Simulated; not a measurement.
## Relaxing iron (simple cubic)

Level of theory: DFT, BLYP, plane waves (420 eV) with PAW, scalar-relativistic. (PAW data from PBE, frozen cores regenerated.)

k-point mesh 13×13×13, Fermi-Dirac smearing 0.1 eV, no spin polarisation. Cell and atoms relax.

Starting structure:

```yaml
crystal:
  lattice:
    - [2.33426, 0.00000, 0.00000]
    - [0.00000, 2.33426, 0.00000]
    - [0.00000, 0.00000, 2.33426]
  atoms:
    - { symbol: Fe, position: [0.00000, 0.00000, 0.00000] }
```

Task: What cell does the relaxation end in?

Result: Pm-3m with a = 2.302 Å; 12.20 Å³ per atom against 12.72 at the start (-4.1 %).

Task: How much energy does the relaxation gain?

Result: 11.8 meV per atom.

Spin polarisation is off here; a magnetic state may lie lower.

Run time: the BLYP relaxation behind this took 1.8 s on 2 threads of AMD EPYC 9R14 (Zen 4). The host was shared with other jobs. The program was a development build.
